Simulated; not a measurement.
Theory: DFT PBE, scalar-relativistic, plane waves, PAW. Settings: cutoff 420 eV, Γ-centred meshes spaced at most about 0.3 Å⁻¹ (2π included), Gaussian smearing. No spin polarisation in the final relaxations.

These are static total energies at zero pressure.

Two relaxed structures of LiBH₄:

1.

```xyz
24
Lattice="-4.5031 4.5031 4.5031 4.5031 -4.5031 4.5031 4.5031 4.5031 -4.5031" Properties=species:S:1:pos:R:3 pbc="T T T"
Li   -1.2649    1.2649    1.2649
Li    3.2381    3.2381    3.2381
Li    1.2649   -1.2649    1.2649
Li    1.2649    1.2649   -1.2649
B     3.0057   -3.0057    3.0057
B     1.4974    1.4974    1.4974
B    -3.0057    3.0057    3.0057
B     3.0057    3.0057   -3.0057
H     2.7098   -2.7098    4.1522
H     0.3509    1.7932    1.7932
H    -2.3033    2.3033    2.3033
H     2.7098    4.1522   -2.7098
H     2.7098    4.8539    2.7098
H     2.1998    2.1998    2.1998
H     4.8539    2.7098    2.7098
H     2.7098    2.7098    4.8539
H     2.3033   -2.3033    2.3033
H     1.7932    0.3509    1.7932
H    -2.7098    2.7098    4.1522
H     4.1522    2.7098   -2.7098
H     4.1522   -2.7098    2.7098
H     1.7932    1.7932    0.3509
H    -2.7098    4.1522    2.7098
H     2.3033    2.3033   -2.3033
```

2.

```xyz
24
Lattice="8.8685 0.0000 0.0000 0.0000 3.4316 3.3792 0.0000 -3.4316 3.3792" Properties=species:S:1:pos:R:3 pbc="T T T"
Li    1.3349    1.2259    4.0621
Li    7.5336   -1.2259    4.0621
Li    5.7691    2.2057    4.0621
Li    3.0994   -2.2057    4.0621
B     5.4008   -1.9327    2.8764
B     3.4677    1.9327    2.8764
B     0.9665   -1.4989    2.8764
B     7.9020    1.4989    2.8764
H     3.2226    2.4922    3.9411
H     1.0875   -0.7148    1.9489
H     1.7291   -2.4542    2.7229
H     0.1520    1.9883    2.8609
H     5.6459   -2.4922    3.9411
H     8.7165   -1.9883    2.8609
H     7.1394    2.4542    2.7229
H     7.7811    0.7148    1.9489
H     6.1633   -0.9774    2.7229
H     5.5217    0.7148    5.3282
H     4.5863    1.4433    2.8609
H     7.6569    0.9394    3.9411
H     4.2823   -1.4433    2.8609
H     3.3468   -0.7148    5.3282
H     2.7052    0.9774    2.7229
H     1.2116   -0.9394    3.9411
```

Task: Which would you expect to be lower, and how large is the difference?

Result: Cell 2 is lower, by 48 meV/atom. Cell 1 has space group I-43m (No. 217), 15.2 Å³/atom and a gap of 6.32 eV on its mesh; cell 2 has space group Aea2 (No. 41), 8.6 Å³/atom and a gap of 6.20 eV. Counting H atoms around B and Li (those within 1.25 times the shortest such distance or 1.15 times the sum of covalent radii), cell 1 has Li 4, B 4 and cell 2 has Li 6, B 4. The denser one is the lower, and pressure would at first widen the difference. In cell 1, around Li lie 4 H at 1.78–1.80 Å; B is surrounded by 4 H at 1.22 Å; H on a site of symmetry m has 1 B at 1.22 Å and 1 Li at 1.78 Å; 1 more site not described. In cell 2, Li is surrounded by 3 H at 1.85–1.97 Å, 3 H at 2.09–2.28 Å and 1 B at 2.33 Å; B has 4 H at 1.22–1.23 Å and 1 Li at 2.33 Å; H on its first site has 1 B at 1.23 Å, 3 H at 2.01–2.03 Å and 2 Li at 2.17–2.28 Å; 3 more sites not described. Both come from invented guesses. A third cell relaxed alike, in P1, lies 10 meV/atom below the lower of the two; the I-43m cell fell into it when its atoms were moved at random. The part of the Crystallography Open Database at hand lists LiBH4 in space groups No. 40, 62, 186; no cell shown has one of them.

Kohn–Sham gaps at this level usually fall short of measured ones. With hydrogen, zero-point motion can shift such differences by 10 meV/atom or more. Cells relaxed within their symmetry can be saddle points; a later kick test found a lower structure for LiBH4 I-43m.

Timing: 3 of the runs behind this (PBE cell relaxation; inputs of 24 atoms) took 79 s to 17 min of wall time each, on one thread of Arm Neoverse V1. Launch command: `dft run input.yaml --threads 1 --pin off --max-ram 2560MiB --backend cpu --events-out ev --progress --plain --runs-dir out`. The hosts were shared, and the program was a development build.
